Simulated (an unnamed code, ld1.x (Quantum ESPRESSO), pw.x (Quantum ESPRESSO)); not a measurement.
**From atom to crystal: PAW potential for nickel**

Ni, PAW, made with ld1.x (Quantum ESPRESSO) 7.5 (PBE, scalar-relativistic). Core [Ar], reference 3d8 4s1.5 4p0 (charge +0.5). Waves: 4s (bound): rcut 1.95, rcutus 2.20 bohr; 4s channel at 0.05 Ry: rcut 1.95, rcutus 2.20 bohr; 4p (bound, empty): rcut 1.90, rcutus 2.45 bohr; 4p channel at 1.15 Ry: rcut 1.90, rcutus 2.45 bohr; 3d (bound): rcut 1.30, rcutus 1.55 bohr; 3d channel at -0.6 Ry: rcut 1.30, rcutus 1.55 bohr; 4f channel at 0.25 Ry: rcut 1.90, rcutus 2.45 bohr; 4f channel at 2.9 Ry: rcut 1.90, rcutus 2.45 bohr. Local part: all-electron potential smoothed inside 2.45 bohr (lloc = -1). Core correction: Bessel-smoothed model core inside 1.15 bohr. Augmentation charge: GAUSS, radius 0.95 bohr.

Atomic tests: cutoffs needed: 45 Ry and 80 Ry (the cutoffs (Ry, on a coarse ladder) from which the occupation-weighted sum of valence levels, in a spherical-Bessel basis at the reference potential, stays within 10 and 1 mRy of its value at 400 Ry); ghost test: no extra level below or beside the all-electron valence levels (s, p, d, f tested) (spherical-Bessel basis up to 400 Ry, 20 bohr box); configuration tests: 1 of 7 tests not solved or not reliable.

Crystal test: bcc Ni in pw.x 7.5, no spin, 16³ k-points, Fermi–Dirac smearing 0.01 Ry, cutoffs 100/800 Ry. The lattice is a test structure that the element need not adopt, and mesh and smearing are coarse. Spin polarisation and strong correlation are left out, which matters for this element.

pw.x input:

```
&control
  calculation='scf', prefix='x', pseudo_dir='./', outdir='./tmp', tstress=.true., disk_io='low'
/
&system
  ibrav=0, nat=1, ntyp=1, ecutwfc=100, ecutrho=800, nbnd=12,
  occupations='smearing', smearing='fd', degauss=0.01
/
&electrons
  conv_thr=1e-09, mixing_beta=0.4, electron_maxstep=70
/
ATOMIC_SPECIES
Ni 1.0 Ni.UPF
CELL_PARAMETERS angstrom
  -1.40029756 1.40029756 1.40029756
  1.40029756 -1.40029756 1.40029756
  1.40029756 1.40029756 -1.40029756
ATOMIC_POSITIONS crystal
Ni 0.0000 0.0000 0.0000
K_POINTS automatic
16 16 16 0 0 0
```

```bash
pw.x < Ni.scf.in > Ni.scf.out
```

Q: How does the run end?

A: Failed: no self-consistency to 1e-9 Ry within 70 iterations. The largest radius (2.45 bohr) exceeds half the bond length (2.29 bohr), so the spheres overlap, which is one possible source of error among others. Atomic configuration tests: 1 of 7 tests not solved or not reliable. The log shows:

```
Message from routine setup:
     using ibrav=0 with symmetry is DISCOURAGED, use correct ibrav instead
     lattice parameter (alat)  =       4.5833  a.u.
     unit-cell volume          =      74.1170 (a.u.)^3
     number of electrons       =        10.00
     number of Kohn-Sham states=           12
     kinetic-energy cutoff     =     100.0000  Ry
     charge density cutoff     =     800.0000  Ry
     scf convergence threshold =      1.0E-09
     Exchange-correlation= SLA  PW   PBX  PBC
     number of k points=   145  Fermi-Dirac smearing, width (Ry)=  0.0100
     iteration #  1     ecut=   100.00 Ry     beta= 0.40
     total energy              =    -184.92825520 Ry
     estimated scf accuracy    <       3.07656432 Ry
     iteration #  2     ecut=   100.00 Ry     beta= 0.40
     total energy              =    -185.64798839 Ry
     estimated scf accuracy    <       1.70852390 Ry
     iteration #  3     ecut=   100.00 Ry     beta= 0.40
     negative rho (up, down):  3.923E-04 0.000E+00
     total energy              =    -185.80212284 Ry
     estimated scf accuracy    <       0.16834982 Ry
     iteration #  4     ecut=   100.00 Ry     beta= 0.40
     negative rho (up, down):  4.271E-05 0.000E+00
     total energy              =    -185.90269183 Ry
     estimated scf accuracy    <       0.43823308 Ry
     [... 62 iterations left out ...]
     iteration # 67     ecut=   100.00 Ry     beta= 0.40
     total energy              =    -185.90067141 Ry
     estimated scf accuracy    <       0.00000021 Ry
     iteration # 68     ecut=   100.00 Ry     beta= 0.40
     total energy              =    -185.90067145 Ry
     estimated scf accuracy    <       0.00000002 Ry
     iteration # 69     ecut=   100.00 Ry     beta= 0.40
     total energy              =    -185.90067148 Ry
     estimated scf accuracy    <       0.00000006 Ry
     iteration # 70     ecut=   100.00 Ry     beta= 0.40
     total energy              =    -185.90067149 Ry
     estimated scf accuracy    <       0.00000012 Ry
     convergence NOT achieved after  70 iterations: stopping
```
